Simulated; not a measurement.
Level of theory: DFT PBE, scalar-relativistic, plane waves, PAW. All cells share a 420 eV cutoff and Γ-centred k meshes spaced about 0.3 Å⁻¹ or finer (0.25 for metals, 2π included). No spin polarisation.

This relaxed Ge₃Br₄ cell comes from a structure search over trial cells.

```
CELL_PARAMETERS angstrom
4.17551 0.00000 0.00000
-2.08775 3.61610 0.00000
0.00000 0.00000 16.08306
ATOMIC_POSITIONS crystal
Ge 0.66667 0.33333 0.97799
Ge 0.33333 0.66667 0.02201
Ge 0.00000 0.00000 0.50000
Br 0.66667 0.33333 0.83242
Br 0.33333 0.66667 0.16759
Br 0.33333 0.66667 0.59658
Br 0.66667 0.33333 0.40342
```

Wave vectors count in units of this cell's reciprocal vectors.

Question: Is it a true minimum?

Answer: It is unstable on this q mesh. The phonons on a 2×2×1 q mesh of the computed 7-atom cell go imaginary, to 56i cm⁻¹ at q = (0.00, -0.50, 0.00). (Phonon run: 12×12×2 k mesh, Gaussian smearing of 0.10 eV.) A kick in a repeat of the cell lowered it by 3 meV/atom on a coarse mesh, into P-1, which no converged run confirmed. Ge on a site of symmetry 3m has 1 Br at 2.34 Å and 3 Ge at 2.51 Å; Ge on a site of symmetry -3m has 6 Br at 2.87 Å; Br on its first site has 1 Ge at 2.34 Å; Br on its second site is surrounded by 3 Ge at 2.87 Å.

No dispersion correction is applied, so the spacing and binding between layers, chains or molecules are poorly described. Phonons of metals hang on the k mesh and the smearing.

Wall times, where recorded: PBE cell relaxation (7 atoms), 5.5 min on one thread; PBE phonon run, 21 min on 3 threads. They ran on Intel Xeon at 2.5 GHz (Skylake/Cascade Lake). Launch command of the longer: `dft run input.yaml --threads 3 --pin off --max-ram 7680MiB --backend cpu --events-out ev --progress --plain --runs-dir out`. This isn't a like-for-like benchmark. The hosts were shared, so the times are rough. The program was a development build.
